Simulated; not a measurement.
Theory: DFT PBE, scalar-relativistic, plane waves, PAW. All cells share a 420 eV cutoff and Γ-centred k meshes spaced at most about 0.3 Å⁻¹ (about 0.25 or finer for metals, 2π included). Cells run with spin keep no moment; the others have no spin polarisation.

Each guess is relaxed in cell and atoms at zero pressure, on a coarse mesh first where it starts far from rest and then on a converged one. The steps can't lower the symmetry of the start, but it can rise. Energies are static (0 K, no zero-point motion).

Two unrelaxed guesses for Nb3MoS8:

A. (collinear spin from parallel moments)

```yaml
crystal:
  lattice:
    - [3.05608, 0.00000, 0.00000]
    - [-1.52804, 2.64664, 0.00000]
    - [0.00000, 0.00000, 31.57580]
  atoms:
    - { symbol: Nb, position: [0.66667, 0.33333, 0.75000] }
    - { symbol: Nb, position: [0.66667, 0.33333, 0.25000] }
    - { symbol: Nb, position: [0.33333, 0.66667, 0.00000] }
    - { symbol: Mo, position: [0.33333, 0.66667, 0.50000] }
    - { symbol: S, position: [0.00000, 0.00000, 0.79481] }
    - { symbol: S, position: [0.00000, 0.00000, 0.29481] }
    - { symbol: S, position: [0.00000, 0.00000, 0.70519] }
    - { symbol: S, position: [0.00000, 0.00000, 0.20519] }
    - { symbol: S, position: [0.00000, 0.00000, 0.04481] }
    - { symbol: S, position: [0.00000, 0.00000, 0.54481] }
    - { symbol: S, position: [0.00000, 0.00000, 0.95519] }
    - { symbol: S, position: [0.00000, 0.00000, 0.45519] }
```

B. (collinear spin from parallel moments)

```yaml
crystal:
  lattice:
    - [6.86574, 0.00000, 0.00000]
    - [-3.43287, 5.94591, 0.00000]
    - [0.00000, 0.00000, 6.25616]
  atoms:
    - { symbol: Nb, position: [0.00000, 0.50000, 0.00000] }
    - { symbol: Nb, position: [0.50000, 0.00000, 0.00000] }
    - { symbol: Nb, position: [0.50000, 0.50000, 0.00000] }
    - { symbol: Mo, position: [0.00000, 0.00000, 0.00000] }
    - { symbol: S, position: [0.16667, 0.33333, 0.24651] }
    - { symbol: S, position: [0.16667, 0.83333, 0.24651] }
    - { symbol: S, position: [0.66667, 0.33333, 0.24651] }
    - { symbol: S, position: [0.66667, 0.83333, 0.24651] }
    - { symbol: S, position: [0.33333, 0.16667, 0.75349] }
    - { symbol: S, position: [0.33333, 0.66667, 0.75349] }
    - { symbol: S, position: [0.83333, 0.16667, 0.75349] }
    - { symbol: S, position: [0.83333, 0.66667, 0.75349] }
```

Question: Do they relax into the same structure? If not, which is lower?

Answer: No. A ends lower, by 88 meV/atom. A: P-6m2 at 21.3 Å³/atom → P-6m2 at 23.4 Å³/atom; B: P-3m1 at 21.3 Å³/atom → P-3m1 at 20.8 Å³/atom. Counting S atoms around Mo and Nb (those within 1.25 times the shortest such distance or 1.15 times the sum of covalent radii), the end of A and the end of B both have Nb 6, Mo 6. End of A. Conventional cell: a = 3.308 Å, c = 29.587 Å. Nb on a site of symmetry 3m has 6 S at 2.47–2.48 Å; around Mo lie 6 S at 2.44 Å; S on its first site has 3 Nb at 2.47 Å; 4 more sites not described. End of B. Conventional cell: a = 6.672 Å, c = 6.483 Å. Nb has 6 S at 2.48 Å, 2 Mo at 3.34 Å and 4 Nb at 3.34 Å; Mo has 6 S at 2.45 Å and 6 Nb at 3.34 Å; S on a site of symmetry m is surrounded by 1 Mo at 2.45 Å and 2 Nb at 2.48 Å; 1 more site not described.

Cells without such a test can be saddle points. Shaken at random and relaxed again, the end of A came back. Weakly bound directions are ill-defined at this level, which has no dispersion term (P-6m2, P-3m1), and this can change margins and order among such cells. In P-6m2 an odd number of electrons in the primitive cell allows no gap without spin; a larger cell or a magnetic state could open one.
